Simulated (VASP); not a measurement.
# Si3Ge (P-4m2) in VASP: further runs

The runs below take Si3Ge through single point, with HSE06, PBE.

All numbers are computed with VASP 6.6.1; they aren't measurements. Logs are shortened: lines on timing, memory, paths and dates and some standing lists are left out, and cuts for length are marked.

## Step 1: The cell of the first run

It takes space group P-4m2 (No. 115, tetragonal). The conventional cell has a = 3.888 Å, b = 3.888 Å, c = 5.761 Å, α = 90.00°, β = 90.00°, γ = 90.00°. Si (site symmetry 2mm) has 2 Si at 2.40 Å and 2 Ge at 2.44 Å as nearest neighbours. Around Si (site symmetry -4m2) lie 4 Si at 2.40 Å. Around Ge (site symmetry -4m2) lie 4 Si at 2.44 Å.

The cell was built by a generator and needn't be a form met in nature.

## Step 2: Single point, HSE06 (uniaxial_z strain +5.1%)

Contents of POSCAR:

```
Si3Ge
1.0
    3.8880966177      0.0000000000      0.0000000000
    0.0000000000      3.8880966177      0.0000000000
    0.0000000000      0.0000000000      5.7611516836
Si Ge
3 1
Direct
    0.5000000000      0.0000000000      0.7548774920
    0.5000000000      0.5000000000      0.0000000000
    0.0000000000      0.5000000000      0.2451225080
    0.0000000000      0.0000000000      0.5000000000
```

Contents of INCAR.step1:

```
SYSTEM = Si3Ge
PREC = Accurate
ENCUT = 520
EDIFF = 1E-5
ISMEAR = 0
SIGMA = 0.01
LREAL = .False.
LASPH = .True.
NELM = 100
ALGO = Normal
ISIF = 2
LWAVE = .True.
GGA = PE
NBANDS = 21
```

Contents of INCAR.step2:

```
SYSTEM = Si3Ge
PREC = Accurate
ENCUT = 520
EDIFF = 1E-6
ISMEAR = 0
SIGMA = 0.01
LREAL = .False.
LASPH = .True.
NELM = 100
ALGO = Normal
ISIF = 2
LWAVE = .False.
LCHARG = .True.
GGA = PE
LHFCALC = .True.
HFSCREEN = 0.2079
PRECFOCK = Normal
LELF = .True.
LVHAR = .True.
ISTART = 1
NBANDS = 21
```

Contents of KPOINTS:

```
regular mesh
0
Gamma
  4 4 4
  0 0 0
```

Potentials or basis: VASP PAW PBE potentials, release 64 (Si, Ge_d).

Command:

```
$ cat potpaw_PBE.64/Si/POTCAR potpaw_PBE.64/Ge_d/POTCAR > POTCAR
$ cp INCAR.step1 INCAR
$ mpirun -np 1 vasp_std > vasp.out
$ cp INCAR.step2 INCAR
$ mpirun -np 1 vasp_std > vasp.out
```

OUTCAR:

```text
SYSTEM = Si3Ge
   PREC = Accurate
   ENCUT = 520
   EDIFF = 1E-6
   ISMEAR = 0
   LREAL = .False.
   LASPH = .True.
   NELM = 100
   ISIF = 2
   GGA = PE
   LHFCALC = .True.
   HFSCREEN = 0.2079
   PRECFOCK = Normal
   ISTART = 1

 ion  position               nearest neighbor table
   1  0.500  0.000  0.755-   2 2.40   2 2.40   4 2.44   4 2.44
   2  0.500  0.500  0.000-   1 2.40   3 2.40   1 2.40   3 2.40
   3  0.000  0.500  0.245-   2 2.40   2 2.40   4 2.44   4 2.44
   4  0.000  0.000  0.500-   1 2.44   3 2.44   3 2.44   1 2.44

  LATTYP: Found a simple tetragonal cell.
 ALAT       =     3.8880966177
 C/A-ratio  =     1.4817408748

  Lattice vectors:

 A1 = (   3.8880966177,   0.0000000000,   0.0000000000)
 A2 = (   0.0000000000,   3.8880966177,   0.0000000000)
 A3 = (   0.0000000000,   0.0000000000,   5.7611516836)

Analysis of symmetry for initial positions (statically):
=====================================================================
 Subroutine PRICEL returns:
 Original cell was already a primitive cell.

 Routine SETGRP: Setting up the symmetry group for a
 simple tetragonal supercell.

 Subroutine GETGRP returns: Found  8 space group operations
 (whereof  8 operations were pure point group operations)
 out of a pool of 16 trial point group operations.

The static configuration has the point symmetry D_2d.

Analysis of symmetry for dynamics (positions and initial velocities):
=====================================================================
 Subroutine PRICEL returns:
 Original cell was already a primitive cell.

 Routine SETGRP: Setting up the symmetry group for a
 simple tetragonal supercell.

 Subroutine GETGRP returns: Found  8 space group operations
 (whereof  8 operations were pure point group operations)
 out of a pool of 16 trial point group operations.

The dynamic configuration has the point symmetry D_2d.

 Subroutine INISYM returns: Found  8 space group operations
 (whereof  8 operations are pure point group operations),
 and found     1 'primitive' translations

----------------------------------------------------------------------------------------

                                     Primitive cell

  volume of cell :      87.0930

  direct lattice vectors                    reciprocal lattice vectors
     3.888096618  0.000000000  0.000000000     0.257195255  0.000000000  0.000000000
     0.000000000  3.888096618  0.000000000     0.000000000  0.257195255  0.000000000
     0.000000000  0.000000000  5.761151684     0.000000000  0.000000000  0.173576405

  length of vectors
     3.888096618  3.888096618  5.761151684     0.257195255  0.257195255  0.173576405

  position of ions in fractional coordinates (direct lattice)
     0.500000000  0.000000000  0.754877492
     0.500000000  0.500000000  0.000000000
     0.000000000  0.500000000  0.245122508
     0.000000000  0.000000000  0.500000000

  ion indices of the primitive-cell ions
   primitive index   ion index
                 1           1
                 2           2
                 3           3
                 4           4

----------------------------------------------------------------------------------------

 KPOINTS: regular mesh

Automatic generation of k-mesh.
 Grid dimensions read from file:
 generate k-points for:    4    4    4

 Generating k-lattice:

  Cartesian coordinates                     Fractional coordinates (reciprocal lattice)
     0.064298814  0.000000000  0.000000000     0.250000000  0.000000000  0.000000000
     0.000000000  0.064298814  0.000000000     0.000000000  0.250000000  0.000000000
     0.000000000  0.000000000  0.043394101     0.000000000  0.000000000  0.250000000

  Length of vectors
     0.064298814  0.064298814  0.043394101

  Shift w.r.t. Gamma in fractional coordinates (k-lattice)
     0.000000000  0.000000000  0.000000000

 Subroutine IBZKPT returns following result:
 ===========================================

 Found     18 irreducible k-points:

 Following reciprocal coordinates:
            Coordinates               Weight
  0.000000  0.000000  0.000000      1.000000
  0.250000  0.000000  0.000000      4.000000
  0.500000  0.000000  0.000000      2.000000
  0.250000  0.250000  0.000000      4.000000
  0.500000  0.250000  0.000000      4.000000
  0.500000  0.500000  0.000000      1.000000
[... 10 lines left out ...]
  0.500000  0.250000  0.500000      4.000000
  0.500000  0.500000  0.500000      1.000000
   k-points           NKPTS =     18   k-points in BZ     NKDIM =     64   number of bands    NBANDS=     21
   number of dos      NEDOS =    301   number of ions     NIONS =      4
   total plane-waves  NPLWV =  43200
   dimension x,y,z NGX =    30 NGY =   30 NGZ =   48
   dimension x,y,z NGXF=    60 NGYF=   60 NGZF=   96
   ions per type =               3   1
   NGX,Y,Z   is equivalent  to a cutoff of  12.83, 12.83, 13.85 a.u.
   NGXF,Y,Z  is equivalent  to a cutoff of  25.65, 25.65, 27.70 a.u.
 SYSTEM =  Si3Ge
   PREC   = accura    normal or accurate (medium, high low for compatibility)
   ISTART =      1    job   : 0-new  1-cont  2-samecut
   ICHARG =      0    charge: 1-file 2-atom 10-const
   ISPIN  =      1    spin polarized calculation?
   LNONCOLLINEAR =      F non collinear calculations
   LSORBIT =      F    spin-orbit coupling
   LASPH  =      T    aspherical Exc in radial PAW
   ENCUT  =  520.0 eV  38.22 Ry    6.18 a.u.   7.23  7.23 10.71*2*pi/ulx,y,z
   NELM   =    100;   NELMIN=  2; NELMDL=  0     # of ELM steps
   EDIFF  = 0.1E-05   stopping-criterion for ELM
   LREAL  =      F    real-space projection
   EDIFFG = 0.1E-04   stopping-criterion for IOM
   NSW    =      0    number of steps for IOM
   IBRION =     -1    ionic relax: 0-MD 1-quasi-New 2-CG
   NFREE  =      0    steps in history (QN), initial steepest desc. (CG)
   ISIF   =      2    stress and relaxation
   ISYM   =      3    0-nonsym 1-usesym 2-fastsym
   POTIM  = 0.5000    time-step for ionic-motion
   TEBEG  =    0.0;   TEEND  =   0.0 temperature during run
   PSTRESS=    0.0 pullay stress
   NELECT =      26.0000    total number of electrons
   NUPDOWN=      -1.0000    fix difference up-down
   EMIN   =  10.00;   EMAX   =-10.00  energy-range for DOS
   EFERMI =   0.00;   METHOD = LEGACY
   ISMEAR =     0;   SIGMA  =   0.01  broadening in eV -4-tet -1-fermi 0-gaus
   EFERMI_NEDOS =   21; number of points for ismear=-14 and -15
   IALGO  =     38    algorithm
   IMIX   =      1    mixing-type and parameters
     AMIX     =   0.40;   BMIX     =  1.00
     AMIX_MAG =   1.60;   BMIX_MAG =  1.00
  volume/ion in A,a.u.               =      21.77       146.93
  Fermi-wavevector in a.u.,A,eV,Ry     =   1.094136  2.067618 16.288004  1.197135
  Thomas-Fermi vector in A             =   2.230435
   LORBIT       =      0    0 simple, 1 ext, 2 COOP (PROOUT), +10 PAW based schemes
   GGA     = PE    functional components
   LHFCALC =     T    Hartree Fock is set to
   PRECFOCK=normal    Normal, Fast or Accurate (Low or Medium for compatibility)
   ENCUT4O =  -1.0   cutoff for four orbital integrals eV
   NKREDX  =     1    reduce k-point grid by
   NKREDY  =     1    reduce k-point grid by
   NKREDZ  =     1    reduce k-point grid by
   AEXX    =    0.2500 exact exchange contribution
   HFSCREEN=    0.2079 screening length (either q_TF or 0.3 A-1)
   HFSCREENC=   0.2079 screening length for correlation (either q_TF or 0.3 A-1)
   ENCUTFOCK=  -1.0 apply spherical cutoff to Coloumb kernel
   IVDW    =     0    specifies the selected vdW correction
   LEPSILON=     F    determine dielectric tensor
   LRPA    =     F    only Hartree local field effects (RPA)
 non-spin polarized calculation
 Gauss-broadening in eV      SIGMA  =   0.01
  energy-cutoff  :      520.00
  volume of cell :       87.09
 maximum number of plane-waves:      2376
 NGX is ok and might be reduce to    30
  NGX = 24; NGY = 24; NGZ = 36

 number of electron      26.0000014 magnetization

 Free energy of the ion-electron system (eV)
  ---------------------------------------------------
  ext. energy  EPLUGINS =         0.00000000
  ---------------------------------------------------
  free energy    TOTEN  =       -23.88527903 eV

  energy without entropy =      -23.88527903  energy(sigma->0) =      -23.88527903

 E-fermi :   5.0057     XC(G=0):  -7.7861

 val. band max:        4.8809396402   @ k =   0.0000   0.0000   0.0000
 cond. band min:       5.6757854653   @ k =   0.5000   0.5000   0.0000
 fundamental gap:      0.7948458250
 Fermi energy:         5.0056700114

 k-point     1 :       0.0000    0.0000    0.0000
  band No.  band energies     occupation
      1     -22.5268      2.00000
      2     -22.5203      2.00000
      3     -22.5203      2.00000
      4     -22.5000      2.00000
      5     -22.4958      2.00000
      6      -8.3468      2.00000
[... 13 lines left out ...]
     20      12.9436      0.00000
     21      13.3804      0.00000

 k-point     2 :       0.2500    0.0000    0.0000
  band No.  band energies     occupation
      1     -22.5240      2.00000
      2     -22.5215      2.00000
      3     -22.5202      2.00000
      4     -22.4987      2.00000
      5     -22.4968      2.00000
      6      -7.7734      2.00000
[... 13 lines left out ...]
     20      12.3663      0.00000
     21      13.2162      0.00000

 k-point     3 :       0.5000    0.0000    0.0000
  band No.  band energies     occupation
      1     -22.5240      2.00000
      2     -22.5201      2.00000
      3     -22.5201      2.00000
      4     -22.4978      2.00000
      5     -22.4972      2.00000
      6      -6.3655      2.00000
[... 13 lines left out ...]
     20      11.1839      0.00000
     21      11.3898      0.00000
[... 313 lines left out ...]
 k-point    17 :       0.5000    0.2500    0.5000
  band No.  band energies     occupation
      1     -22.5239      2.00000
      2     -22.5222      2.00000
      3     -22.5158      2.00000
      4     -22.4990      2.00000
      5     -22.4965      2.00000
      6      -5.5655      2.00000
[... 13 lines left out ...]
     20      12.3785      0.00000
     21      12.5945      0.00000

 k-point    18 :       0.5000    0.5000    0.5000
  band No.  band energies     occupation
      1     -22.5237      2.00000
      2     -22.5237      2.00000
      3     -22.5122      2.00000
      4     -22.5002      2.00000
      5     -22.4956      2.00000
      6      -4.3171      2.00000
[... 13 lines left out ...]
     20      10.1006      0.00000
     21      10.1006      0.00000

------------------------ aborting loop because EDIFF is reached ----------------------------------------

  FORCE on cell =-STRESS in cart. coord.  units (eV):
  Direction    XX          YY          ZZ          XY          YZ          ZX
  --------------------------------------------------------------------------------------
  -------------------------------------------------------------------------------------
  Total       -1.1366406     -1.1366406     -4.5582400      0.0000000      0.0000000      0.0000000
  in kB      -20.9098224    -20.9098224    -83.8541126      0.0000000      0.0000000      0.0000000
  external PRESSURE =     -41.8912525 kB  Pullay stress =       0.0000000 kB

 VOLUME and BASIS-vectors are now :
 -----------------------------------------------------------------------------
  energy-cutoff  :      520.00
  volume of cell :       87.09
      direct lattice vectors                 reciprocal lattice vectors
     3.888096618  0.000000000  0.000000000     0.257195255  0.000000000  0.000000000
     0.000000000  3.888096618  0.000000000     0.000000000  0.257195255  0.000000000
     0.000000000  0.000000000  5.761151684     0.000000000  0.000000000  0.173576405

 POSITION                                       TOTAL-FORCE (eV/Angst)
 -----------------------------------------------------------------------------------
      1.94405      0.00000      4.34896         0.000000      0.000000      0.035269
      1.94405      1.94405      0.00000         0.000000     -0.000000      0.000000
      0.00000      1.94405      1.41219         0.000000      0.000000     -0.035269
      0.00000      0.00000      2.88058        -0.000000     -0.000000      0.000000
 -----------------------------------------------------------------------------------
    total drift:                                0.000000      0.000001      0.000006

  FREE ENERGIE OF THE ION-ELECTRON SYSTEM (eV)
  ---------------------------------------------------
  free  energy   TOTEN  =       -23.8852790273 eV

  energy  without entropy=      -23.8852790273  energy(sigma->0) =      -23.88527903
```

It took 38 min on 1 thread of Intel Xeon Platinum 8259CL at 2.50GHz (Skylake/Cascade Lake), shared host; peak memory 0.34 GiB.

Results:

| Item | Value |
| --- | --- |
| Free energy | -23.8853 eV |
| Pressure | -4.2 GPa |
| Largest force | 0.035 eV/Å |
| Band gap on the k mesh | 0.79 eV, indirect (least direct gap 1.44 eV) |

Forces on the atoms (eV/Å):
```
Si   0.000  0.000  0.035
Si   0.000  0.000  0.000
Si   0.000  0.000 -0.035
Ge   0.000  0.000  0.000
```

Stress tensor (GPa, compression positive):
```
-2.09  0.00  0.00
 0.00 -2.09  0.00
 0.00  0.00 -8.39
```

Levels at points of the mesh, in eV from the valence-band top:
```csv
k point,band 11,band 12,band 13,band 14,band 15,band 16
"(0.00, 0.00, 0.00)",-0.37,0.00,0.00,1.44,1.59,2.69
"(0.50, 0.00, 0.00)",-4.13,-1.48,-1.14,3.04,3.39,5.33
"(0.50, 0.50, 0.00)",-3.26,-3.26,-3.19,0.79,1.21,1.21
"(0.00, 0.00, 0.50)",-2.08,-1.78,-1.78,1.73,2.03,3.70
"(0.50, 0.00, 0.50)",-1.63,-1.40,-1.03,1.27,1.76,3.75
"(0.50, 0.50, 0.50)",-4.09,-4.07,-4.04,4.48,4.65,4.65
```

Caveat: the PAW data sets were made with another functional, which shifts forces and pressure a little. A k mesh can miss the band edges.

(Continued in part 2 of 2.)
